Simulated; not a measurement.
Method: DFT PBE, scalar-relativistic, plane waves, PAW. All cells share a 420 eV cutoff and Γ-centred k meshes spaced about 0.3 Å⁻¹ or finer (0.25 for metals, 2π included). No spin polarisation.

All energies are static (0 K, no zero-point motion).

Two forms of CsZnSbO3 were relaxed alike.

A.

Space group P1 (No. 1). a = 5.233 Å, b = 5.236 Å, c = 7.196 Å, α = 109.79°, β = 98.85°, γ = 108.40°
| atom | site | symmetry | x | y | z |
| --- | --- | --- | --- | --- | --- |
| Cs | 1a | 1 | 0.5858 | 0.8517 | 0.2650 |
| Zn | 1a | 1 | 0.4013 | 0.3956 | 0.6281 |
| Sb | 1a | 1 | 0.0513 | 0.8581 | 0.7418 |
| O | 1a | 1 | 0.7242 | 0.5045 | 0.5340 |
| O | 1a | 1 | 0.1993 | 0.9800 | 0.5340 |
| O | 1a | 1 | 0.3048 | 0.6768 | 0.8138 |

B.

Space group R3m:H (No. 160). a = 6.280 Å, b = 6.280 Å, c = 12.050 Å, α = 90.00°, β = 90.00°, γ = 120.00°
```
atom  site  symmetry       x       y       z
  Cs    3a        3m  0.3333  0.6667  0.9807
  Zn    3a        3m  0.3333  0.6667  0.5525
  Sb    3a        3m  0.3333  0.6667  0.3028
   O    9b        .m  0.4904  0.9808  0.2226
```

**Question.** Which would you expect to be lower, and how large is the difference?

**Answer.** A is lower, by 62 meV/atom. A has space group P1 (No. 1), 28.1 Å³/atom and a gap of 3.21 eV on its mesh; B has space group R3m (No. 160), 22.9 Å³/atom and a gap of 1.93 eV. Counting O atoms around Cs, Sb and Zn (those within 1.25 times the shortest such distance or 1.15 times the sum of covalent radii), A has Cs 5, Zn 3, Sb 3 and B has Cs 9, Zn 3, Sb 3. The lower one is the more open, so pressure narrows the difference. Both come from trial cells of a structure search.

Spin–orbit coupling, which can matter for Sb, is left out. Kohn–Sham gaps at this level usually fall short of measured ones. The missing spin–orbit coupling can work the other way here. With atoms moved at random, A and B came back.

Wall times, where recorded: PBE cell relaxation (2 runs, 6 atoms), 1.7 to 4.3 min each on 1 to 4 threads; PBE phonon run, 21 min on 3 threads. They ran on Arm Neoverse V2. Launch command of the longest: `dft run input.yaml --threads 3 --pin off --max-ram 7680MiB --backend cpu --events-out ev --progress --plain --runs-dir out`. This isn't a like-for-like benchmark. The hosts were shared, so the times are rough. The program was a development build.
